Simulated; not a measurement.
Method: DFT PBE, scalar-relativistic, plane waves, PAW. Cutoff 420 eV, Γ-centred meshes of about 0.25 Å⁻¹ or finer for metals and 0.3 Å⁻¹ for insulators (2π included), Gaussian smearing. No spin polarisation.

These are static total energies at zero pressure.

Two relaxed structures of Ti2Ge5Ru:

A. Space group P4/mmm (No. 123), tetragonal, a = 4.905 Å, c = 5.446 Å. Around Ti on its first site lie 2 Ru at 2.72 Å, 8 Ge at 2.82 Å and 4 Ge at 3.47 Å; Ti on its second site is surrounded by 10 Ge at 2.72–2.79 Å and 4 Ru at 3.47 Å; Ge on a site of symmetry 2mm is surrounded by 4 Ge at 2.65–2.82 Å, 2 Ru at 2.79 Å, 4 Ti at 2.79–2.82 Å and 4 Ge at 3.47 Å; around Ge on a site of symmetry 4/mmm lie 2 Ti at 2.72 Å, 8 Ge at 2.82 Å and 4 Ti at 3.47 Å; Ru is surrounded by 2 Ti at 2.72 Å, 8 Ge at 2.79 Å and 4 Ti at 3.47 Å.

B. Space group Amm2 (No. 38), orthorhombic, a = 4.784 Å, b = 2.910 Å, c = 18.979 Å. Around Ti on its first site lie 2 Ge at 2.79 Å, 2 Ti at 2.91 Å and 10 Ge at 2.98–3.14 Å; around Ti on its second site lie 4 Ge at 2.65–2.67 Å, 2 Ti at 2.91 Å, 4 Ge at 2.93 Å and 4 Ru at 3.21 Å; Ge on its first site is surrounded by 2 Ru at 2.48 Å, 2 Ti at 2.67 Å, 4 Ge at 2.91–2.95 Å and 4 Ge at 3.13 Å; Ge on its second site is surrounded by 1 Ge at 2.47 Å, 2 Ge at 2.67 Å, 4 Ge at 2.91–2.95 Å and 4 Ti at 3.14 Å; Ru is surrounded by 5 Ge at 2.45–2.52 Å, 2 Ru at 2.91 Å and 4 Ti at 3.21 Å; 3 more sites not described.

Question: Which would you expect to be lower, and how large is the difference?

Answer: B is lower, by 47 meV/atom. A has space group P4/mmm (No. 123), 16.4 Å³/atom and no gap on its mesh; B has space group Amm2 (No. 38), 16.5 Å³/atom and no gap. Counting Ge atoms around Ru and Ti (those within 1.25 times the shortest such distance or 1.15 times the sum of covalent radii, 1.27 where that leaves under three; a plus sign parts nearer from farther groups; a slash parts the counts of unlike sites), A has Ti 10/8+4, Ru 8 and B has Ti 4+4/12, Ru 5. B holds Ge–Ge pairs (shortest 2.47 Å); in A the shortest Ge–Ge distance is 2.65 Å, near bonding range too. Both come from trial cells of a structure search, whose lowest cell (P4/mbm, 16.3 Å³/atom) lies 85 meV/atom below the lower of the two.

Trial moments fell under 0.15 μB along the way in P4/mmm; another start might hold them. Cells relaxed within their symmetry can be saddle points. Some structure types and database cells were kept out of the candidates from the start, so a known form may be missing.

Wall time of the runs, where recorded: PBE single point (8 atoms), 77 s; PBE cell relaxation (3 runs, 8 to 16 atoms), 3.1 to 20 min each. They ran on one thread of Intel Xeon at 2.5 GHz (Skylake/Cascade Lake). Launch command: `dft run input.yaml --threads 1 --pin off --max-ram 2560MiB --backend cpu --events-out ev --progress --plain --runs-dir out`. The times give a sense of scale, and aren't a controlled comparison. The hosts were shared with other jobs. The program was a development build.
